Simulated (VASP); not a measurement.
**CdO (zincblende), LDA relaxation of cell and atoms: VASP's output and the unnamed code's**

POSCAR

```
Cd O
 1.0000000000000000
     0.0000000000000000    2.5669206897736205    2.5669206897736205
     2.5669206897736205    0.0000000000000000    2.5669206897736205
     2.5669206897736205    2.5669206897736205    0.0000000000000000
 Cd  O
   1   1
Cartesian
  0.0000000000000000  0.0000000000000000 -0.0000000000000000
  1.2834603448868100  1.2834603448868100  1.2834603448868100
```

VASP ran with the recommended LDA PAW datasets (18 valence electrons in the cell).

From OUTCAR

```
k-points           NKPTS =     29   k-points in BZ     NKDIM =     29   number of bands    NBANDS=     16

   NELECT =      18.0000    total number of electrons

   dimension x,y,z NGX =    28 NGY =   28 NGZ =   28
   dimension x,y,z NGXF=    56 NGYF=   56 NGZF=   56

  energy-cutoff  :      600.00
  volume of cell :       31.44
      direct lattice vectors                 reciprocal lattice vectors
     0.000000000  2.505188817  2.505188817    -0.199585754  0.199585754  0.199585754
     2.505188817  0.000000000  2.505188817     0.199585754 -0.199585754  0.199585754
     2.505188817  2.505188817  0.000000000     0.199585754  0.199585754 -0.199585754

 k-points in reciprocal lattice and weights: KPOINTS created by Atomic Simulation Env
   0.00000000  0.00000000  0.00000000       0.002
   0.12500000  0.00000000  0.00000000       0.016
   0.25000000  0.00000000  0.00000000       0.016
   0.37500000  0.00000000  0.00000000       0.016
   0.50000000  0.00000000  0.00000000       0.008
   0.12500000  0.12500000  0.00000000       0.012
   0.25000000  0.12500000  0.00000000       0.047
   0.37500000  0.12500000  0.00000000       0.047
   ...

 E-fermi :   0.4160

 k-point     1 :       0.0000    0.0000    0.0000
  band No.  band energies     occupation
      1     -16.4699      2.00000
      2      -6.7996      2.00000
      3      -6.7996      2.00000
      4      -6.7996      2.00000
      5      -5.7453      2.00000
      6      -5.7453      2.00000
      7      -0.0141      2.00000
      8       0.4006      1.36722
      9       0.4006      1.36721
     10       0.4006      1.36721
     11      12.6604      0.00000
     12      12.6604      0.00000
     13      12.6604      0.00000
     14      17.8419      0.00000
     15      18.2380      0.00000
     16      18.2380      0.00000

 k-point     2 :       0.1250    0.0000    0.0000
  band No.  band energies     occupation
      1     -16.4211      2.00000
      2      -6.7551      2.00000
      3      -6.7472      2.00000
      4      -6.7472      2.00000
      5      -5.7518      2.00000
      6      -5.7518      2.00000
      7      -0.7946      2.00000
      8       0.3005      1.99383
      9       0.3005      1.99383
     10       1.2244      0.00000
     11      11.3237      0.00000
     12      12.7440      0.00000
     13      12.7440      0.00000
     14      16.8259      0.00000
     15      17.7255      0.00000
     16      17.7255      0.00000

 k-point     3 :       0.2500    0.0000    0.0000
  band No.  band energies     occupation
      1     -16.3052      2.00000
      2      -6.6385      2.00000
      3      -6.6385      2.00000
      4      -6.5346      2.00000
      5      -5.7384      2.00000
      6      -5.7384      2.00000
      7      -1.9492      2.00000
      8       0.0494      2.00000
      9       0.0494      2.00000
     10       2.4616      0.00000
     11       9.2314      0.00000
     12      12.7649      0.00000
     13      12.7649      0.00000
     14      15.8743      0.00000
     15      17.5145      0.00000
     16      17.5145      0.00000

 k-point     4 :       0.3750    0.0000    0.0000
  band No.  band energies     occupation
      1     -16.1925      2.00000
      2      -6.5667      2.00000
      3      -6.5667      2.00000
      4      -6.0175      2.00000
      5      -5.6682      2.00000
      6      -5.6682      2.00000
      7      -3.2362      2.00000
      8      -0.2180      2.00000
      9      -0.2180      2.00000
     10       3.8091      0.00000
     11       7.5395      0.00000
     12      12.5638      0.00000
     13      12.5638      0.00000
     14      15.3441      0.00000
     15      18.1685      0.00000
     16      18.1685      0.00000

 k-point     5 :       0.5000    0.0000    0.0000
  band No.  band energies     occupation
      1     -16.1470      2.00000
      2      -6.5500      2.00000
      3      -6.5500      2.00000
      4      -5.6192      2.00000
      5      -5.6192      2.00000
      6      -5.5219      2.00000
      7      -4.0325      2.00000
      8      -0.3349      2.00000
      9      -0.3349      2.00000
     10       4.6189      0.00000
     11       6.6826      0.00000
     12      12.4398      0.00000
     13      12.4398      0.00000
     14      15.1760      0.00000
     15      18.7109      0.00000
     16      18.7109      0.00000

 k-point     6 :       0.1250    0.1250    0.0000
  band No.  band energies     occupation
      1     -16.4050      2.00000
      2      -6.7999      2.00000
      3      -6.6981      2.00000
      4      -6.6981      2.00000
      5      -5.7973      2.00000
      6      -5.7169      2.00000
      7      -0.7913      2.00000
      8       0.1465      2.00000
      9       0.1465      2.00000
     10       1.4705      0.00000
     11      11.5970      0.00000
     12      12.4321      0.00000
     13      12.4321      0.00000
     14      15.1352      0.00000
     15      19.3849      0.00000
     16      19.3849      0.00000

 ...

  Total        0.0029868      0.0029868      0.0029868      0.0000000      0.0000000      0.0000000
  in kB        0.1521815      0.1521815      0.1521815      0.0000000      0.0000000      0.0000000
  external PRESSURE =       0.1521815 kB  Pullay stress =       0.0000000 kB

 POSITION                                       TOTAL-FORCE (eV/Angst)
 -----------------------------------------------------------------------------------
      0.00000      0.00000      0.00000        -0.000000     -0.000000     -0.000000
      1.25259      1.25259      1.25259         0.000000      0.000000      0.000000
 -----------------------------------------------------------------------------------
    total drift:                               -0.000000     -0.000000     -0.000000

  FREE ENERGIE OF THE ION-ELECTRON SYSTEM (eV)
  ---------------------------------------------------
  free  energy   TOTEN  =        -9.1662763035 eV

  energy  without entropy=       -9.1661027291  energy(sigma->0) =       -9.16618952
```

The two codes use different PAW datasets and cutoffs. VASP's cell holds 18 valence electrons and the unnamed code's 26. LDA means the Perdew–Zunger form with relativistic exchange in VASP and the Perdew–Wang form in the unnamed code.

**Question.** What does the unnamed code give for the same cell and level of theory?

**Answer.** relaxed cell vector lengths 3.527, 3.527, 3.527 Å; relaxed cell volume 31.03 Å³.

The unnamed code printed

```
basis re-selected at this cell: Δ(F+E_penalty+E_count) = +3.674e-4 eV, ΔP = -0.011 GPa vs the last step (what re-selecting the basis moved, of the pressure what is left beyond the Pulay correction that the steps carried, after the strain that the cell walked since its last selection, with what the two solves' SCF thresholds leave and, on support functions, any second-order correction that the steps lacked; it is no measure of the basis error at this ecutwfc). This SCF's stress stands 9.24e-3 GPa from its target on what of the cell is left free (relax.cell.stress_tol is 5.00e-2 GPa) and its largest allowed force component is 3.64e-17 eV/Å (relax.f_tol is 5.00e-3 eV/Å): within both
SCF converged after 6 iterations
Free energy (F): -8672.570618 eV
Harris-Foulkes:  -8672.570618 eV  (|F-HF|=0.00e0)
Internal energy: -8672.570445 eV  (E = F + TS)
E sigma→0 (E₀):  -8672.570532 eV
Entropy (-TS):   -0.000173 eV (-0.086 meV/atom)
Fermi energy:    9.296236 eV
--- Per-component energies (eV) ---
  E_band       = -434.611038
  E_kinetic    = 678.761482
  E_local      = -3565.565301  (includes V_loc(G=0)·N_el)
  E_nonlocal   = 92.712255
  E_hartree    = 1626.473915
  E_xc         = -247.221130
  E_vxc        = -313.587627  (∫ρ·V_xc dr)
  E_paw        = -4095.593888  (= ΣΔE_a)
  E_vpaw       = -579.882068  (= ΣTr[D̂ρ^β])
  E_aug_tail   = 0.002460  (compensation charges beyond the density's cutoff)
  E_ewald      = -3163.003730
  E_core_change = 0.863490  (= ΣΔE_core)
  E_smearing   = -0.000173  (= −TS)
  E_closure    = 0.000000  (closes the sum)
  Σ components = -8672.570618   (vs F -8672.570618, Δ=0.00e0)
--- Forces (eV/Å), atoms counted from 1 ---
  atom   1  Cd     0.00000000    -0.00000000    -0.00000000
  atom   2  O     -0.00000000    -0.00000000    -0.00000000
  max |Σ_I F_I| component: 7.52e-17 eV/Å
--- Stress (GPa, compression-positive) ---
       -0.009242      -0.000000      -0.000000
       -0.000000      -0.009242       0.000000
       -0.000000       0.000000      -0.009242
  P = ⅓ Tr σ = -0.0092 GPa (-0.092 kbar)
--- Relaxed structure (4 steps of the walk, 4 accepted, 2 SCFs on fresh bases) ---
  F+E_penalty+E_count = -8672.57061843 eV   max|allowed force component| = 3.643e-17 eV/Å   (the final SCF, on the basis selected at the relaxed cell)
  cell:  # Å, volume = 31.0320 Å³
    - [-8.033172470611954e-34, 2.494172828582227, 2.494172828582227]
    - [2.494172828582227, 2.165533113980625e-34, 2.494172828582227]
    - [2.494172828582227, 2.494172828582227, 9.673245343700224e-34]
  atoms:
    - { symbol: Cd, position: [3.907750312222697e-35, -8.909670711867751e-35, 1.563100124889084e-36] }
    - { symbol: O, position: [0.25, 0.25, 0.25] }
```

Cost: the LDA relaxation behind this (2 atoms in its input) took 15 s of wall time on one MPI rank of Intel Xeon Platinum 8488C. The command was `mpirun -np 1 vasp_std`. The host was shared with other jobs, which can slow a run.
